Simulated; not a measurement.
SnS$_{2}$ (I4_1/amd) at 2 levels of theory

One geometry, relaxed with PBE; plane waves with PAW potentials, scalar-relativistic. No spin polarisation. Gaps are the least over mesh and band path; pressure is positive in compression.

```
Sn S
1.0
    -2.65821    2.65821    5.57527
     2.65821   -2.65821    5.57527
     2.65821    2.65821   -5.57527
Sn S
2 4
Direct
  0.00000 0.00000 0.00000
  0.75000 0.25000 0.50000
  0.78074 0.78074 0.00000
  0.96926 0.46926 0.50000
  0.53074 0.03074 0.50000
  0.21926 0.21926 0.00000
```

| level | cutoff (eV) | k mesh | gap (eV) | pressure (GPa) |
| --- | --- | --- | --- | --- |
| PBE | 420 | 10×10×10 | 0.41 | 0.0 |

Problem. What comes out on the same cell with PBEsol?

Solution.
```
 level  cutoff (eV)    k mesh  gap (eV)  pressure (GPa)
PBEsol          420  10×10×10      0.35            -2.4
```

It was reached by relaxing an invented guess, and it needn't be the stable form of this composition.

Time and hardware: 3 of the runs behind this (inputs of 6 atoms) took 2.4 to 3.3 min of wall time each, on one thread of Arm Neoverse V1. The hosts were shared, so the times are rough. The program was a development build.
